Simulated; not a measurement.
Method: DFT PBE, scalar-relativistic, plane waves, PAW. All cells share a 420 eV cutoff and Γ-centred k meshes spaced about 0.3 Å⁻¹ or finer (0.25 for metals, 2π included). No spin polarisation.

Relaxed structures of SrZrO2, with energies over the first row. Coordination counts O atoms around Sr and Zr (those within 1.25 times the shortest such distance or 1.15 times the sum of covalent radii, 1.27 where that leaves under three).

| # | form | sites | V (Å³/atom) | coordination | ΔE (meV/atom) |
| --- | --- | --- | --- | --- | --- |
| 1 | P6_3/mmc | Sr 2a; Zr 2d; O 4f | 14.0 | Sr 6, Zr 6 | 0 |
| 2 | P-6m2 | Sr 1f; Zr 1a; O 2h | 14.0 | Sr 6, Zr 6 | 13 |

A further structure, relaxed alike:

```yaml
crystal:
  lattice:
    - [4.22318, 0.00000, 0.00000]
    - [0.00000, 4.22318, 0.00000]
    - [0.00000, 0.00000, 3.65673]
  atoms:
    - { symbol: Sr, position: [0.50000, 0.50000, 0.50000] }
    - { symbol: Zr, position: [0.00000, 0.00000, 0.00000] }
    - { symbol: O, position: [0.50000, 0.00000, 0.00000] }
    - { symbol: O, position: [0.00000, 0.50000, 0.00000] }
```

Question: Place it among the others.

Answer: It is the lowest, 139 meV/atom below row 1, with space group P4/mmm (No. 123) and 16.3 Å³/atom. Counting O atoms around Sr and Zr, this cell has Sr 8, Zr 4 and row 1 has Sr 6, Zr 6. Around Sr lie 8 O at 2.79 Å and 8 Zr at 3.50 Å; around Zr lie 4 O at 2.11 Å and 8 Sr at 3.50 Å; O has 2 Zr at 2.11 Å and 4 Sr at 2.79 Å.

For metals, differences of a few meV/atom aren't resolved. Trial moments fell under 0.15 μB along the way in P4/mmm, P6_3/mmc and P-6m2; another start might hold them. With atoms moved at random, the further cell came back. Row 1 and row 2 had no clear such test and can be saddle points. Some structure types and database cells were kept out of the candidates from the start, so a known form may be missing.

Wall times, where recorded: PBE single point (3 runs, 4 to 8 atoms), 17 to 26 s each on one thread; PBE cell relaxation (3 runs, 4 to 8 atoms), 65 s to 3.4 min each on one thread; PBE phonon run, 11 min on 3 threads. They ran on Intel Xeon at 2.5 GHz (Skylake/Cascade Lake). Launch command of the longest: `dft run input.yaml --threads 3 --pin off --max-ram 7680MiB --backend cpu --events-out ev --progress --plain --runs-dir out`. The times give a sense of scale, and aren't a controlled comparison. The hosts were shared with other jobs. The program was a development build.
